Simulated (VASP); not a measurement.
# InGaN2 (P3m1) in VASP: notebook

One crystal, InGaN2, is run at these levels: PBEsol; tasks: single point, relaxation of cell and atoms.

All numbers are computed with VASP 6.6.1; they aren't measurements. Logs are shortened: lines on timing, memory, paths and dates and some standing lists are left out, and cuts for length are marked.

## 1. The crystal as given

It takes space group P3m1 (No. 156, trigonal). Conventional cell: a = 3.354 Å, b = 3.354 Å, c = 11.001 Å, α = 90.00°, β = 90.00°, γ = 120.00°. In (site symmetry 3m) is surrounded by 4 N at 2.10 to 2.14 Å. In (site symmetry 3m) is surrounded by 4 N at 2.11 to 2.17 Å. Ga (site symmetry 3m) is surrounded by 4 N at 1.95 to 2.02 Å. Ga (site symmetry 3m) is surrounded by 4 N at 1.93 to 2.02 Å. N (site symmetry 3m) has 4 In at 2.11 to 2.14 Å as nearest neighbours. N (site symmetry 3m) has 4 Ga at 1.95 to 2.02 Å as nearest neighbours. N (site symmetry 3m) is surrounded by 3 Ga at 2.02 Å and 1 In at 2.17 Å. N (site symmetry 3m) has 1 Ga at 1.93 Å and 3 In at 2.10 Å as nearest neighbours.

The cell comes from a database or a generator and needn't be the stable form of this composition.

## 2. Single point, PBEsol

The input, INCAR:

```
ALGO     = Fast           # electronic algorithm
EDIFF    = 1E-6           # SCF threshold, eV
ENCUT    = 520            # plane-wave cutoff, eV
GGA      = PS             # functional
ISIF     = 2              # what is computed and relaxed
ISMEAR   = 0              # smearing method
LASPH    = T              # aspherical terms in the spheres
LCHARG   = F              # write CHGCAR
LREAL    = F              # projectors in reciprocal space
LWAVE    = F              # write WAVECAR
NBANDS   = 46             # bands
NELM     = 100            # most SCF steps
PREC     = Accurate       # precision mode
SIGMA    = 0.01           # smearing width, eV
```

The input, KPOINTS:

```
k-points
0
Gamma
  12 12 4
```

The input, POSCAR:

```
InGaN2
1.0
    3.3539952542      0.0000000000      0.0000000000
   -1.6769976271      2.9046450944      0.0000000000
    0.0000000000      0.0000000000     11.0014623642
In Ga N
2 2 4
Direct
    0.3333333333      0.6666666667     -0.0092068287
    0.6666666667      0.3333333333      0.2608122847
    0.3333333333      0.6666666667      0.5116226162
    0.6666666667      0.3333333333      0.7416931852
    0.3333333333      0.6666666667      0.1854699240
    0.3333333333      0.6666666667      0.6885666191
    0.6666666667      0.3333333333      0.4583040594
    0.6666666667      0.3333333333      0.9167381401
```

Potentials or basis: VASP PAW PBE potentials, release 64 (In_d, Ga_d, N).

Run with:

```console
> cat potpaw_PBE.64/In_d/POTCAR potpaw_PBE.64/Ga_d/POTCAR potpaw_PBE.64/N/POTCAR > POTCAR
> mpirun -np 1 vasp_std > vasp.out
```

OUTCAR:

```text
EDIFF = 1E-6
   ENCUT = 520
   GGA = PS
   ISIF = 2
   ISMEAR = 0
   LASPH = T
   LREAL = F
   NELM = 100
   PREC = Accurate

 ion  position               nearest neighbor table
   1  0.333  0.667  0.991-   8 2.10   8 2.10   8 2.10   5 2.14   4 3.36   4 3.36   4 3.36   2 3.55
                             2 3.55   2 3.55
   2  0.667  0.333  0.261-   5 2.11   5 2.11   5 2.11   7 2.17   3 3.37   3 3.37   3 3.37   1 3.55
                             1 3.55   1 3.55
   3  0.333  0.667  0.512-   6 1.95   7 2.02   7 2.02   7 2.02   2 3.37   2 3.37   2 3.37
   4  0.667  0.333  0.742-   8 1.93   6 2.02   6 2.02   6 2.02   1 3.36   1 3.36   1 3.36
   5  0.333  0.667  0.185-   2 2.11   2 2.11   2 2.11   1 2.14
   6  0.333  0.667  0.689-   3 1.95   4 2.02   4 2.02   4 2.02
   7  0.667  0.333  0.458-   3 2.02   3 2.02   3 2.02   2 2.17
   8  0.667  0.333  0.917-   4 1.93   1 2.10   1 2.10   1 2.10

  LATTYP: Found a hexagonal cell.
 ALAT       =     3.3539952542
 C/A-ratio  =     3.2801067176

  Lattice vectors:

 A1 = (   3.3539952542,   0.0000000000,   0.0000000000)
 A2 = (  -1.6769976271,   2.9046450944,   0.0000000000)
 A3 = (   0.0000000000,   0.0000000000,  11.0014623642)

Analysis of symmetry for initial positions (statically):
=====================================================================
 Subroutine PRICEL returns:
 Original cell was already a primitive cell.

 Routine SETGRP: Setting up the symmetry group for a
 hexagonal supercell.

 Subroutine GETGRP returns: Found  6 space group operations
 (whereof  6 operations were pure point group operations)
 out of a pool of 24 trial point group operations.

The static configuration has the point symmetry C_3v.

Analysis of symmetry for dynamics (positions and initial velocities):
=====================================================================
 Subroutine PRICEL returns:
 Original cell was already a primitive cell.

 Routine SETGRP: Setting up the symmetry group for a
 hexagonal supercell.

 Subroutine GETGRP returns: Found  6 space group operations
 (whereof  6 operations were pure point group operations)
 out of a pool of 24 trial point group operations.

The dynamic configuration has the point symmetry C_3v.

 Subroutine INISYM returns: Found  6 space group operations
 (whereof  6 operations are pure point group operations),
 and found     1 'primitive' translations

----------------------------------------------------------------------------------------

                                     Primitive cell

  volume of cell :     107.1781

  direct lattice vectors                    reciprocal lattice vectors
     3.353995254  0.000000000  0.000000000     0.298151883  0.172138070  0.000000000
    -1.676997627  2.904645094  0.000000000     0.000000000  0.344276140  0.000000000
     0.000000000  0.000000000 11.001462364     0.000000000  0.000000000  0.090897007

  length of vectors
     3.353995254  3.353995254 11.001462364     0.344276140  0.344276140  0.090897007

  position of ions in fractional coordinates (direct lattice)
     0.333333333  0.666666667  0.990793171
     0.666666667  0.333333333  0.260812285
     0.333333333  0.666666667  0.511622616
     0.666666667  0.333333333  0.741693185
     0.333333333  0.666666667  0.185469924
     0.333333333  0.666666667  0.688566619
     0.666666667  0.333333333  0.458304059
     0.666666667  0.333333333  0.916738140

  ion indices of the primitive-cell ions
   primitive index   ion index
                 1           1
                 2           2
                 3           3
                 4           4
                 5           5
                 6           6
                 7           7
                 8           8

----------------------------------------------------------------------------------------

 KPOINTS: k-points

Automatic generation of k-mesh.
 Grid dimensions read from file:
 generate k-points for:   12   12    4

 Generating k-lattice:

  Cartesian coordinates                     Fractional coordinates (reciprocal lattice)
     0.024845990  0.014344839  0.000000000     0.083333333  0.000000000  0.000000000
     0.000000000  0.028689678  0.000000000     0.000000000  0.083333333  0.000000000
     0.000000000  0.000000000  0.022724252     0.000000000  0.000000000  0.250000000

  Length of vectors
     0.028689678  0.028689678  0.022724252

  Shift w.r.t. Gamma in fractional coordinates (k-lattice)
     0.000000000  0.000000000  0.000000000

 Subroutine IBZKPT returns following result:
 ===========================================

 Found     69 irreducible k-points:

 Following reciprocal coordinates:
            Coordinates               Weight
  0.000000  0.000000  0.000000      1.000000
  0.083333  0.000000  0.000000      6.000000
  0.166667  0.000000  0.000000      6.000000
  0.250000  0.000000  0.000000      6.000000
  0.333333  0.000000  0.000000      6.000000
  0.416667  0.000000  0.000000      6.000000
[... 16 lines left out ...]
  0.166667  0.000000  0.250000      6.000000
  0.000000  0.166667  0.250000      6.000000
 [... further k-points ...]
   k-points           NKPTS =     69   k-points in BZ     NKDIM =     69   number of bands    NBANDS=     46
   number of dos      NEDOS =    301   number of ions     NIONS =      8
   total plane-waves  NPLWV =  65856
   dimension x,y,z NGX =    28 NGY =   28 NGZ =   84
   dimension x,y,z NGXF=    56 NGYF=   56 NGZF=  168
   ions per type =               2   2   4
   NGX,Y,Z   is equivalent  to a cutoff of  13.88, 13.88, 12.69 a.u.
   NGXF,Y,Z  is equivalent  to a cutoff of  27.76, 27.76, 25.39 a.u.
 SYSTEM =  unknown system
   PREC   = accura    normal or accurate (medium, high low for compatibility)
   ISTART =      0    job   : 0-new  1-cont  2-samecut
   ICHARG =      2    charge: 1-file 2-atom 10-const
   ISPIN  =      1    spin polarized calculation?
   LNONCOLLINEAR =      F non collinear calculations
   LSORBIT =      F    spin-orbit coupling
   LASPH  =      T    aspherical Exc in radial PAW
   ENCUT  =  520.0 eV  38.22 Ry    6.18 a.u.   6.24  6.24 20.46*2*pi/ulx,y,z
   NELM   =    100;   NELMIN=  2; NELMDL= -5     # of ELM steps
   EDIFF  = 0.1E-05   stopping-criterion for ELM
   LREAL  =      F    real-space projection
   EDIFFG = 0.1E-04   stopping-criterion for IOM
   NSW    =      0    number of steps for IOM
   IBRION =     -1    ionic relax: 0-MD 1-quasi-New 2-CG
   NFREE  =      0    steps in history (QN), initial steepest desc. (CG)
   ISIF   =      2    stress and relaxation
   ISYM   =      2    0-nonsym 1-usesym 2-fastsym
   POTIM  = 0.5000    time-step for ionic-motion
   TEBEG  =    0.0;   TEEND  =   0.0 temperature during run
   PSTRESS=    0.0 pullay stress
   NELECT =      72.0000    total number of electrons
   NUPDOWN=      -1.0000    fix difference up-down
   EMIN   =  10.00;   EMAX   =-10.00  energy-range for DOS
   EFERMI =   0.00;   METHOD = LEGACY
   ISMEAR =     0;   SIGMA  =   0.01  broadening in eV -4-tet -1-fermi 0-gaus
   EFERMI_NEDOS =   21; number of points for ismear=-14 and -15
   IALGO  =     68    algorithm
   IMIX   =      4    mixing-type and parameters
     AMIX     =   0.40;   BMIX     =  1.00
     AMIX_MAG =   1.60;   BMIX_MAG =  1.00
  volume/ion in A,a.u.               =      13.40        90.41
  Fermi-wavevector in a.u.,A,eV,Ry     =   1.433784  2.709459 27.969988  2.055736
  Thomas-Fermi vector in A             =   2.553264
   LORBIT       =      0    0 simple, 1 ext, 2 COOP (PROOUT), +10 PAW based schemes
   GGA     = PS    functional components
   LHFCALC =     F    Hartree Fock is set to
   AEXX    =    0.0000 exact exchange contribution
   IVDW    =     0    specifies the selected vdW correction
   LEPSILON=     F    determine dielectric tensor
   LRPA    =     F    only Hartree local field effects (RPA)
 non-spin polarized calculation
 RMM-DIIS sequential band-by-band and
 Gauss-broadening in eV      SIGMA  =   0.01
  energy-cutoff  :      520.00
  volume of cell :      107.18
 maximum number of plane-waves:      2921
 NGX is ok and might be reduce to    28
   NGX = 13   NGY = 13   NGZ = 41

 number of electron      72.0000007 magnetization

 Free energy of the ion-electron system (eV)
  ---------------------------------------------------
  ext. energy  EPLUGINS =         0.00000000
  ---------------------------------------------------
  free energy    TOTEN  =       -48.80595968 eV

  energy without entropy =      -48.80595968  energy(sigma->0) =      -48.80595968

 E-fermi :   6.2620     XC(G=0): -11.3911

 val. band max:        6.1664078412   @ k =   0.0000   0.0000   0.0000
 cond. band min:       6.3696485433   @ k =   0.0000   0.0000   0.0000
 fundamental gap:      0.2032407022
 Fermi energy:         6.2620374948

 k-point     1 :       0.0000    0.0000    0.0000
  band No.  band energies     occupation
      1      -9.4018      2.00000
      2      -9.0337      2.00000
      3      -8.9589      2.00000
      4      -8.8829      2.00000
      5      -7.6922      2.00000
      6      -7.6922      2.00000
[... 38 lines left out ...]
     45      14.7366      0.00000
     46      15.5499      0.00000

 k-point     2 :       0.0833    0.0000    0.0000
  band No.  band energies     occupation
      1      -9.3563      2.00000
      2      -9.0155      2.00000
      3      -8.9553      2.00000
      4      -8.8774      2.00000
      5      -7.6832      2.00000
      6      -7.6796      2.00000
[... 38 lines left out ...]
     45      14.9181      0.00000
     46      15.4666      0.00000

 k-point     3 :       0.1667    0.0000    0.0000
  band No.  band energies     occupation
      1      -9.2397      2.00000
      2      -8.9781      2.00000
      3      -8.9520      2.00000
      4      -8.8658      2.00000
      5      -7.6593      2.00000
      6      -7.6452      2.00000
[... 1018 lines left out ...]
     45      14.8804      0.00000
     46      15.4860      0.00000

 k-point    24 :       0.0000    0.1667    0.2500
  band No.  band energies     occupation
      1      -9.2317      2.00000
      2      -8.9808      2.00000
      3      -8.9587      2.00000
      4      -8.8657      2.00000
      5      -7.6593      2.00000
      6      -7.6458      2.00000
[... 38 lines left out ...]
     45      14.9772      0.00000
     46      15.5679      0.00000

 [... further k-points ...]

------------------------ aborting loop because EDIFF is reached ----------------------------------------

  FORCE on cell =-STRESS in cart. coord.  units (eV):
  Direction    XX          YY          ZZ          XY          YZ          ZX
  --------------------------------------------------------------------------------------
  -------------------------------------------------------------------------------------
  Total        0.0856535      0.0856535      0.0543459      0.0000000      0.0000000     -0.0000000
  in kB        1.2804119      1.2804119      0.8124031      0.0000000      0.0000000     -0.0000000
  external PRESSURE =       1.1244090 kB  Pullay stress =       0.0000000 kB

 VOLUME and BASIS-vectors are now :
 -----------------------------------------------------------------------------
  energy-cutoff  :      520.00
  volume of cell :      107.18
      direct lattice vectors                 reciprocal lattice vectors
     3.353995254  0.000000000  0.000000000     0.298151883  0.172138070  0.000000000
    -1.676997627  2.904645094  0.000000000     0.000000000  0.344276140  0.000000000
     0.000000000  0.000000000 11.001462364     0.000000000  0.000000000  0.090897007

 POSITION                                       TOTAL-FORCE (eV/Angst)
 -----------------------------------------------------------------------------------
     -0.00000      1.93643     10.90017         0.000000     -0.000000     -0.004229
      1.67700      0.96822      2.86932        -0.000000      0.000000     -0.010301
     -0.00000      1.93643      5.62860        -0.000000      0.000000      0.016416
      1.67700      0.96822      8.15971         0.000000     -0.000000      0.028374
     -0.00000      1.93643      2.04044        -0.000000     -0.000000      0.006487
     -0.00000      1.93643      7.57524         0.000000     -0.000000     -0.021846
      1.67700      0.96822      5.04201        -0.000000     -0.000000      0.008147
      1.67700      0.96822     10.08546         0.000000      0.000000     -0.023048
 -----------------------------------------------------------------------------------
    total drift:                               -0.000000      0.000000     -0.000624

  FREE ENERGIE OF THE ION-ELECTRON SYSTEM (eV)
  ---------------------------------------------------
  free  energy   TOTEN  =       -48.8059596785 eV

  energy  without entropy=      -48.8059596785  energy(sigma->0) =      -48.80595968
```

Run time: 7.9 min. Hardware: 1 thread of AMD EPYC 9R45 (Zen 5), shared host; peak memory 0.41 GiB.

What came out:

- Free energy: -48.8060 eV
- Pressure: 0.1 GPa
- Largest force: 0.028 eV/Å
- Band gap on the k mesh: 0.20 eV, direct

Forces in eV/Å, atoms in the order of the input:
```
In   0.000  0.000 -0.004
In   0.000  0.000 -0.010
Ga   0.000  0.000  0.016
Ga   0.000  0.000  0.028
N    0.000  0.000  0.006
N    0.000  0.000 -0.022
N    0.000  0.000  0.008
N    0.000  0.000 -0.023
```

Levels at points of the mesh, in eV from the valence-band top:
| k point | band 32 | band 33 | band 34 | band 35 | band 36 | band 37 | band 38 | band 39 | band 40 | band 41 |
| --- | --- | --- | --- | --- | --- | --- | --- | --- | --- | --- |
| (0.00, 0.00, 0.00) | -0.45 | -0.45 | -0.39 | 0.00 | 0.00 | 0.20 | 2.57 | 2.88 | 3.25 | 6.50 |
| (0.50, 0.00, 0.00) | -2.08 | -2.03 | -1.99 | -1.77 | -0.95 | 3.22 | 3.38 | 4.24 | 4.40 | 5.07 |
| (0.00, 0.00, 0.50) | -0.97 | -0.38 | -0.38 | -0.03 | -0.03 | 1.36 | 1.82 | 2.82 | 3.49 | 6.39 |
| (0.50, 0.00, 0.50) | -2.30 | -1.96 | -1.70 | -1.48 | -1.07 | 3.07 | 3.36 | 3.92 | 4.65 | 5.87 |

Caveat: the PAW data sets were made with another functional, which shifts forces and pressure a little; spin-orbit coupling is left out, which moves the levels of the heavy elements. As with any semilocal functional, this PBEsol gap is likely too small.

## 3. Relaxation of cell and atoms, PBEsol

This run uses another cell than the first one, of 13.36 Å³/atom, 0.997 times its volume.

The input, INCAR:

```
PREC = Accurate
ENCUT = 600
EDIFF = 1E-6
ISMEAR = 0
SIGMA = 0.1
LREAL = F
LASPH = T
NELM = 100
ALGO = Normal
ISIF = 3
LWAVE = F
LCHARG = F
GGA = PS
IBRION = 2
NSW = 100
EDIFFG = -0.05
```

The input, KPOINTS:

```
Automatic mesh
0
Gamma
  6 6 2
```

The input, POSCAR:

```
InGaN2
1.0
    3.3670000000      0.0000000000      0.0000000000
   -1.6835000000      2.9159075345      0.0000000000
    0.0000000000      0.0000000000     10.8880000000
In Ga N
2 2 4
Direct
    0.3333333300      0.6666666700      0.0000000000
    0.6666666700      0.3333333300      0.2500000000
    0.3333333300      0.6666666700      0.5000000000
    0.6666666700      0.3333333300      0.7500000000
    0.3333333300      0.6666666700      0.1885000000
    0.3333333300      0.6666666700      0.6885000000
    0.6666666700      0.3333333300      0.4385000000
    0.6666666700      0.3333333300      0.9385000000
```

Potentials or basis: VASP PAW PBE potentials, release 64 (In_d, Ga_d, N).

Run with:

```console
> cat potpaw_PBE.64/In_d/POTCAR potpaw_PBE.64/Ga_d/POTCAR potpaw_PBE.64/N/POTCAR > POTCAR
> mpirun -np 1 vasp_std > vasp.out
```

Wall time 10 min (1 thread of Intel Xeon Platinum 8259CL at 2.50GHz (Skylake/Cascade Lake), shared host); peak memory 0.3 GiB.

Results (log left out):

```
Free energy                            : -48.7980 eV
Relaxed volume                         : 13.39 Å³/atom
Relaxed cell                           : a = 3.355 Å, b = 3.355 Å, c = 10.990 Å, α = 90.00°, β = 90.00°, γ = 120.00°
Space group after relaxing (to 0.05 Å) : P3m1 (No. 156)
Energy gained by relaxing              : 77.7 meV/atom
Ionic steps                            : 10
Pressure after relaxing                : 0.0 GPa
Largest force after relaxing           : 0.047 eV/Å
Band gap on the k mesh                 : 0.22 eV, direct
```

Forces in eV/Å, atoms in the order of the input:
```
In   0.000  0.000  0.015
In   0.000  0.000  0.047
Ga   0.000  0.000 -0.014
Ga   0.000  0.000 -0.027
N    0.000  0.000 -0.014
N    0.000  0.000  0.012
N    0.000  0.000 -0.041
N    0.000  0.000  0.022
```

Stress tensor (GPa, compression positive):
```
-0.05  0.00  0.00
 0.00 -0.05  0.00
 0.00  0.00  0.10
```

Step by step:
```
step  energy change (eV)  largest force (eV/Å)  pressure (GPa)  volume (Å³)
   1              0.0000                2.4533            3.14       106.90
   2             -0.3223                1.2911           -3.95       111.00
   3             -0.3224                1.3010           -3.99       111.05
   4             -0.5592                0.8271           -0.35       107.71
   5             -0.5840                0.8756            1.54       106.28
   6             -0.5943                0.8089           -0.31       107.35
   7             -0.6179                0.1229            0.43       106.85
   8             -0.6203                0.0545           -0.47       107.44
   9             -0.6203                0.0518           -0.37       107.39
  10             -0.6214                0.0467            0.00       107.12
```

Final structure:
```
In Ga N
1.0
     3.35490    0.00000    0.00000
    -1.67745    2.90543    0.00000
     0.00000    0.00000   10.98975
In Ga N
2 2 4
Direct
  0.33333 0.66667 0.99052
  0.66667 0.33333 0.26059
  0.33333 0.66667 0.51180
  0.66667 0.33333 0.74174
  0.33333 0.66667 0.18544
  0.33333 0.66667 0.68865
  0.66667 0.33333 0.45866
  0.66667 0.33333 0.91660
```

Levels at points of the mesh, in eV from the valence-band top:
```csv
k point,band 33,band 34,band 35,band 36,band 37,band 38,band 39,band 40
"(0.00, 0.00, 0.00)",-0.45,-0.38,0.00,0.00,0.22,2.59,2.89,3.25
"(0.50, 0.00, 0.00)",-2.01,-1.97,-1.77,-0.95,3.24,3.40,4.25,4.41
"(0.00, 0.00, 0.50)",-0.37,-0.37,-0.03,-0.03,1.38,1.84,2.84,3.49
"(0.50, 0.00, 0.50)",-1.95,-1.68,-1.47,-1.08,3.08,3.38,3.93,4.65
```

Caveat: the PAW data sets were made with another functional, which shifts forces and pressure a little; spin-orbit coupling is left out, which moves the levels of the heavy elements; the relaxation stopped at a loose force limit of 0.05 eV/Å, so its end isn't a converged minimum.
